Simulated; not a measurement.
Computed with DFT PBE, scalar-relativistic, plane waves, PAW. Several structures of Ba2TaC2 were relaxed, and the powder pattern of one of them was computed from 10° to 70° in 2θ (λ = 1.5406 Å; lines under 1 % are left out).

Cu Kα1 powder pattern (kinematic, no thermal factors).
| 2θ (°) | relative intensity |
| --- | --- |
| 16.20 | 2 |
| 16.60 | 8 |
| 28.49 | 100 |
| 29.19 | 56 |
| 30.67 | 81 |
| 34.88 | 2 |
| 36.63 | 60 |
| 45.48 | 1 |
| 47.51 | 57 |
| 50.02 | 12 |
| 51.33 | 20 |
| 52.69 | 18 |
| 55.42 | 9 |
| 58.97 | 14 |
| 59.83 | 27 |
| 60.53 | 7 |
| 63.49 | 21 |
| 63.87 | 12 |

Question: Which structure gives it?
1. Space group P-3m1 (No. 164), trigonal, a = 3.450 Å, c = 10.838 Å. Ba is surrounded by 3 C at 2.68 Å, 6 Ba at 3.45 Å and 3 Ta at 3.56 Å; around Ta lie 6 C at 2.30 Å, 6 Ta at 3.45 Å and 6 Ba at 3.56 Å; C is surrounded by 3 Ta at 2.30 Å and 3 Ba at 2.68 Å.
2. Space group Immm (No. 71), orthorhombic, a = 3.313 Å, b = 6.113 Å, c = 10.931 Å. Ba is surrounded by 2 C at 2.80 Å, 2 C at 3.08 Å, 2 Ba at 3.31 Å, 1 Ba at 3.63 Å, 1 Ta at 3.65 Å, 4 Ta at 3.92 Å and 4 Ba at 3.93 Å; Ta is surrounded by 4 C at 2.17 Å, 2 Ta at 3.31 Å, 2 Ba at 3.65 Å and 8 Ba at 3.92 Å; C is surrounded by 2 Ta at 2.17 Å, 1 C at 2.79 Å, 2 Ba at 2.80 Å and 2 Ba at 3.08 Å.
3. Space group P-6m2 (No. 187), hexagonal, a = 3.623 Å, c = 10.242 Å. Ba is surrounded by 3 C at 2.88 Å and 3 Ta at 3.49 Å; Ta is surrounded by 6 C at 2.24 Å and 6 Ba at 3.49 Å; around C lie 1 C at 1.62 Å, 3 Ta at 2.24 Å and 3 Ba at 2.88 Å.

Answer: 2. Its strongest line, at 2θ = 28.49°, has d = λ/(2 sin θ) = 3.130 Å and is the (0 1 3) reflection of the conventional Immm cell with a = 3.313 Å, b = 6.113 Å, c = 10.931 Å. The others have their strongest lines at 31.0° (1); 33.5° (3).

The cells needn't be stable.
